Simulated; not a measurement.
Crystal: SnS.

```
Sn S
1.0
     1.85431   -2.65031    0.00000
     1.85431    2.65031    0.00000
     0.00000    0.00000    5.19418
Sn S
1 1
Cartesian
  0.0000 0.0000 0.0000
  1.8543 0.0000 2.5971
```

The cell was built by a generator and needn't be a form met in nature.

```yaml
Program: an electronic-structure code
Task: relaxation of cell and atoms
Functional: HSE06
Potentials_or_basis: built-in PAW
Cutoff: "420 eV (not typed: the program's choice for these potentials)"
k_mesh: 5 × 5 × 3
Occupations: fermi-dirac, width 0.05 eV
Spin: no spin polarisation
```

At the start: volume 25.53 Å³/atom.

Q: Where does the relaxation end?

A: It ends after 14 steps and the volume is 22.62 Å³/atom (-11.4 %); space group Cmmm (No. 65, to 0.05 Å).

Step by step:
```csv
step,energy change (eV),largest force (eV/Å),volume (Å³)
1,0.0000,0.0000,51.05
2,-0.2255,0.0000,47.01
3,-0.4114,0.0000,44.73
4,-0.5989,0.0000,43.55
5,-0.8591,0.0000,43.24
6,-1.1117,0.0000,42.63
7,-1.1794,0.0000,43.08
8,-1.2044,0.0000,44.25
9,-1.2069,0.0000,44.84
10,-1.2074,0.0000,45.13
11,-1.2074,0.0000,45.18
12,-1.2084,0.0000,45.18
13,-1.2084,0.0000,45.23
14,-1.2084,0.0000,45.23
```

Final structure:
```
Sn S
1.0
     2.00488   -2.96876    0.00000
     2.00488    2.96876    0.00000
     0.00000    0.00000    3.79990
Sn S
1 1
Direct
  0.00000 0.00000 0.00000
  0.50000 0.50000 0.50000
```

Caveat: the k mesh is coarse (spacing up to 0.41 Å⁻¹), so the values aren't converged, least of all with exact exchange; the plane-wave basis is chosen anew once the cell has moved, so the energies of steps on either side of that aren't comparable; the PAW data sets come from PBE, with cores solved anew for the run's functional, which leaves a small shift of forces and pressure.

Run time: a run of the HSE06 cell relaxation behind this (2 atoms in its input) took 5 min of wall time on 2 threads of Intel Xeon Platinum 8259CL (Skylake/Cascade Lake), with a peak memory of 0.99 GiB. The command was `dft run input.yaml --threads 2 --pin off --max-ram 5632MiB --backend cpu --events-out ev --progress --plain --runs-dir out`. The host was shared with other jobs. The program was a development build.
